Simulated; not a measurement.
All numbers below come from an electronic-structure code, DFT PBE, scalar-relativistic, plane waves, PAW. Settings: cutoff 420 eV, Γ-centred meshes spaced at most about 0.3 Å⁻¹, and about 0.25 Å⁻¹ or finer for metals (2π included), Gaussian smearing. No spin polarisation in the final relaxations.

Each of these unrelaxed guesses is relaxed in cell and atoms within its symmetry. A guess keeps its type if space group and coordination stay and the shape of the cell changes little (axis ratios within about 15 %, angles within 6°); the volume may change.

1. Be3ZnTe4

```
CELL_PARAMETERS angstrom
3.95261 0.00000 0.00000
0.00000 3.95261 0.00000
0.00000 0.00000 11.17966
ATOMIC_POSITIONS crystal
Be 0.00000 0.00000 0.75000
Be 0.00000 0.00000 0.25000
Be 0.50000 0.50000 0.00000
Zn 0.50000 0.50000 0.50000
Te 0.00000 0.00000 0.50000
Te 0.50000 0.50000 0.25000
Te 0.00000 0.00000 0.00000
Te 0.50000 0.50000 0.75000
```

2. Zr2Zn2N3

```
CELL_PARAMETERS angstrom
3.88040 0.00000 0.00000
0.00000 3.88040 0.00000
0.00000 0.00000 6.66223
ATOMIC_POSITIONS crystal
Zr 0.00000 0.50000 0.75173
Zr 0.50000 0.00000 0.75173
Zn 0.00000 0.50000 0.24997
Zn 0.50000 0.00000 0.24997
N 0.50000 0.50000 0.30592
N 0.50000 0.50000 0.54799
N 0.00000 0.00000 0.85041
```

3. Be2Cd2S

```
CELL_PARAMETERS angstrom
3.30626 0.00000 0.00000
0.00000 4.81683 0.00000
0.00000 0.00000 6.40630
ATOMIC_POSITIONS crystal
Be 0.00000 0.00000 0.87249
Be 0.00000 0.00000 0.12751
Cd 0.50000 0.75558 0.00000
Cd 0.50000 0.24442 0.00000
S 0.50000 0.00000 0.50000
```

4. Mg2NiS3 (collinear spin from parallel moments)

```
CELL_PARAMETERS angstrom
-1.89163 1.89163 8.02549
1.89163 -1.89163 8.02549
1.89163 1.89163 -8.02549
ATOMIC_POSITIONS crystal
Mg 0.66667 0.66667 0.00000
Mg 0.33333 0.33333 0.00000
Ni 0.00000 0.00000 0.00000
S 0.83333 0.83333 0.00000
S 0.50000 0.50000 0.00000
S 0.16667 0.16667 0.00000
```

**Question.** Which keep their type?

**Answer.** Guesses 1 and 4 keep their type.

```json
{"guess": "1", "kept": "yes", "start group": "P4/mmm", "end group": "P4/mmm", "V start (Å³/atom)": "21.8", "V end": "20.6", "b/a and c/a, end over start": "1.00, 1.00", "nearest neighbours start": "Be 6, Te 6, Zn 6", "nearest neighbours end": "Be 6, Te 6, Zn 6"}
{"guess": "2", "kept": "no", "start group": "P4mm", "end group": "P4mm", "V start (Å³/atom)": "14.3", "V end": "16.4", "b/a and c/a, end over start": "1.00, 0.81", "nearest neighbours start": "N 1/4, Zn 2, Zr 2", "nearest neighbours end": "N 1/4, Zn 10, Zr 6"}
{"guess": "3", "kept": "no", "start group": "Pmmm", "end group": "Pmmm", "V start (Å³/atom)": "20.4", "V end": "21.9", "b/a and c/a, end over start": "1.08, 1.14", "nearest neighbours start": "Be 1, Cd 6, S 6", "nearest neighbours end": "Be 3, Cd 7, S 4"}
{"guess": "4", "kept": "yes", "start group": "I4/mmm", "end group": "I4/mmm", "V start (Å³/atom)": "19.1", "V end": "16.3", "b/a and c/a, end over start": "1.00, 0.97", "nearest neighbours start": "Mg 6, Ni 6, S 6", "nearest neighbours end": "Mg 6, Ni 6, S 6"}
```

Neighbours count within 15 % of an atom's shortest distance; end groups are read at 0.02 Å (0.05 Å in metals).

Spin–orbit coupling, which can matter for Te, is left out. No Hubbard U is applied to the 3d shell of Ni. Trial moments died out on the coarse mesh in Mg2NiS3 I4/mmm; another magnetic start might hold. Cells relaxed within their symmetry can be saddle points; a later kick test found a lower structure for Mg2NiS3 I4/mmm.

In counts of neighbours, a slash parts the counts of unlike sites.

Wall times, where recorded: PBE single point (6 atoms), 11 s; PBE cell relaxation (4 runs, 5 to 8 atoms), 62 s to 7.8 min each. They ran on one thread of Intel Xeon 6975P-C (Granite Rapids). Launch command: `dft run input.yaml --threads 1 --pin off --max-ram 2560MiB --backend cpu --events-out ev --progress --plain --runs-dir out`. Each time covers all that its run computed. The hosts were shared with other jobs. The program was a development build.
